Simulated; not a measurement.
Method: DFT PBE, scalar-relativistic, plane waves, PAW. Settings: cutoff 420 eV, Γ-centred meshes spaced at most about 0.3 Å⁻¹, and about 0.25 Å⁻¹ or finer for metals (2π included), Gaussian smearing. Spin is collinear.

All energies are static (0 K, no zero-point motion).

Two forms of CdAuC4N4 were relaxed alike.

1. (parallel moments up to 0.4 μB)

```
CELL_PARAMETERS angstrom
6.38398 0.00000 0.00000
0.00000 6.38398 0.00000
0.00000 0.00000 6.38398
ATOMIC_POSITIONS crystal
Cd 0.00000 0.00000 0.00000
C 0.20093 0.20093 0.20093
C 0.20093 0.79907 0.79907
C 0.79907 0.20093 0.79907
C 0.79907 0.79907 0.20093
Au 0.50000 0.50000 0.50000
N 0.30641 0.30641 0.30641
N 0.30641 0.69359 0.69359
N 0.69359 0.30641 0.69359
N 0.69359 0.69359 0.30641
```

2. (parallel moments up to 0.3 μB)

```
CELL_PARAMETERS angstrom
6.28535 0.00000 0.00000
0.00000 6.28535 0.00000
0.00000 0.00000 6.28535
ATOMIC_POSITIONS crystal
Cd 0.50000 0.50000 0.50000
C 0.19216 0.19216 0.19216
C 0.19216 0.80784 0.80784
C 0.80784 0.19216 0.80784
C 0.80784 0.80784 0.19216
Au 0.00000 0.00000 0.00000
N 0.29939 0.29939 0.29939
N 0.29939 0.70061 0.70061
N 0.70061 0.29939 0.70061
N 0.70061 0.70061 0.29939
```

**Question.** Which placement of the atoms is lower in energy, and by how much?

**Answer.** Cell 2 is lower, by 148 meV/atom. The two share one framework of sites and differ in which element sits where. Cell 1 has space group P-43m (No. 215), 26.0 Å³/atom and no gap on its mesh; cell 2 has space group P-43m (No. 215), 24.8 Å³/atom and no gap. The shortest distance is 1.17 Å (C–N) in cell 1 and 1.17 Å (C–N) in cell 2. The denser one is the lower, and pressure would at first widen the difference. Even the lower one lies +0.62 eV/atom against the reference forms of the elements (uncorrected), so neither is stable at this level. In cell 1, Cd has 4 C at 2.22 Å; around C lie 1 N at 1.17 Å and 1 Cd at 2.22 Å; Au is surrounded by 4 N at 2.14 Å; N is surrounded by 1 C at 1.17 Å and 1 Au at 2.14 Å. In cell 2, Cd is surrounded by 4 N at 2.18 Å; C has 1 N at 1.17 Å and 1 Au at 2.09 Å; around Au lie 4 C at 2.09 Å; N has 1 C at 1.17 Å and 1 Cd at 2.18 Å. Both come from invented guesses.

These runs have no spin–orbit coupling, which can matter for Au. Another magnetic order may lie lower. Cells relaxed within their symmetry can be saddle points.
